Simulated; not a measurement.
Theory: DFT PBE, scalar-relativistic, plane waves, PAW. Settings: cutoff 420 eV, Γ-centred meshes spaced at most about 0.3 Å⁻¹ (2π included), Gaussian smearing. No spin polarisation.

All energies are static (0 K, no zero-point motion).

Two relaxed structures of Mg2BeS3:

A.

```cif
data_structure
_symmetry_space_group_name_H-M 'P-3m1'
_symmetry_Int_Tables_number 164
_cell_length_a 3.5489
_cell_length_b 3.5489
_cell_length_c 8.7968
_cell_angle_alpha 90.000
_cell_angle_beta 90.000
_cell_angle_gamma 120.000
_cell_volume 95.95
loop_
_atom_site_label
_atom_site_type_symbol
_atom_site_symmetry_multiplicity
_atom_site_Wyckoff_symbol
_atom_site_fract_x
_atom_site_fract_y
_atom_site_fract_z
_atom_site_occupancy
Mg1 Mg 2 d 0.33333 0.66667 0.67499 1
Be1 Be 1 a 0.00000 0.00000 0.00000 1
S1 S 2 d 0.33333 0.66667 0.14385 1
S2 S 1 b 0.00000 0.00000 0.50000 1
```

B.

```cif
data_structure
_symmetry_space_group_name_H-M 'Cmc2_1'
_symmetry_Int_Tables_number 36
_cell_length_a 11.5969
_cell_length_b 6.6910
_cell_length_c 6.1337
_cell_angle_alpha 90.000
_cell_angle_beta 90.000
_cell_angle_gamma 90.000
_cell_volume 475.95
loop_
_atom_site_label
_atom_site_type_symbol
_atom_site_symmetry_multiplicity
_atom_site_Wyckoff_symbol
_atom_site_fract_x
_atom_site_fract_y
_atom_site_fract_z
_atom_site_occupancy
Mg1 Mg 8 b 0.66147 0.17262 0.99836 1
Be1 Be 4 a 0.00000 0.84402 0.49547 1
S1 S 8 b 0.85006 0.68395 0.59682 1
S2 S 4 a 0.00000 0.13090 0.64618 1
```

Problem. Which form is favoured at zero pressure, and by what margin per atom?

Solution. B is lower, by 205 meV/atom. A has Mg and Be ordered on rock salt sites, space group P-3m1 (No. 164), 16.0 Å³/atom and a gap of 2.16 eV on its mesh; B has Mg and Be ordered on wurtzite sites, space group Cmc2_1 (No. 36), 19.8 Å³/atom and a gap of 3.74 eV. Counting S atoms around Be and Mg (those within 1.25 times the shortest such distance or 1.15 times the sum of covalent radii, 1.27 where that leaves under three; the shortest distance is added where it exceeds 1.18 times the sum of covalent radii), A has Mg 6, Be 6 from 2.4 Å and B has Mg 4, Be 4. The lower one is the more open, so pressure narrows the difference. In A, around Mg lie 6 S at 2.56–2.60 Å; Be is surrounded by 6 S at 2.41 Å; S on a site of symmetry 3m has 3 Be at 2.41 Å and 3 Mg at 2.60 Å; 1 more site not described. In B, around Mg lie 4 S at 2.46–2.47 Å; around Be lie 4 S at 2.13–2.15 Å; S on a site of symmetry 1 has 1 Be at 2.13 Å and 3 Mg at 2.46–2.47 Å; 1 more site not described. Both come from invented guesses.

Kohn–Sham gaps at this level usually fall short of measured ones. Cells relaxed within their symmetry can be saddle points.
